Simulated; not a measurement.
The numbers come from plane-wave PAW DFT: LDA, with U = 3.64 eV and J = 0.63 eV on Os d (all-electron-ortho-atomic projectors), spin-orbit coupling, 420 eV, 4×4×6 Γ-centred k points, fermi-dirac occupations (width 0.1 eV). Nothing was relaxed.

Computed maps in the lattice plane spanned by a (left to right, 4.67 Å, 14 points from zero) and b (bottom to top, 4.67 Å, 14 points from zero), 90° apart, at height 0.000 along c. The fields are smooth PAW ones with compensation charges, not the true ones near nuclei.

Valence density. Digits on a logarithmic scale: 0 up to 0.03 e/Å³, each further digit a factor of 1.6, 9 from 1.3 e/Å³ up:
```
99974212356799
99864224678889
77643235899987
54432246999986
32222346999975
11234446799863
12456665666542
13689976444321
35799996432222
56899996422344
77899985323467
99888764224689
99976532124799
99975311135799
```

ELF less spin currents. Ten even steps from '0' (0.01) to '9' (0.83):
```
78842000243257
88631002799515
44310005999952
12100016963993
00000004976994
00001001699972
00256410146520
02799961001000
04996794000000
13993696100012
42599995000134
85159972001368
77523420002488
27841000001487
```

The cell is OsO2. Which atoms lie within 0.2 Å of this plane, and where (fractions of a and b)?

Os at (0.00, 0.00), O at (0.30, 0.30), O at (0.70, 0.70). The whole cell:
```
Os O
1.0
     4.67192    0.00000    0.00000
     0.00000    4.67192    0.00000
     0.00000    0.00000    3.07109
Os O
2 4
Cartesian
  0.0000 0.0000 0.0000
  2.3360 2.3360 1.5355
  1.4203 1.4203 0.0000
  3.2517 3.2517 0.0000
  3.7562 0.9157 1.5355
  0.9157 3.7562 1.5355
```

The state carries no moments; the state need not be the lowest.

Origin: a known structure type with other elements, at an estimated volume, so it need not be a known compound. Caveats: started without moments under time reversal, so no moment could form; the k mesh is coarse if the cell is a metal.

Timing: the run behind this (6 atoms in its input) took 72 s of wall time on 2 threads (processor not recorded). The program was a development build.
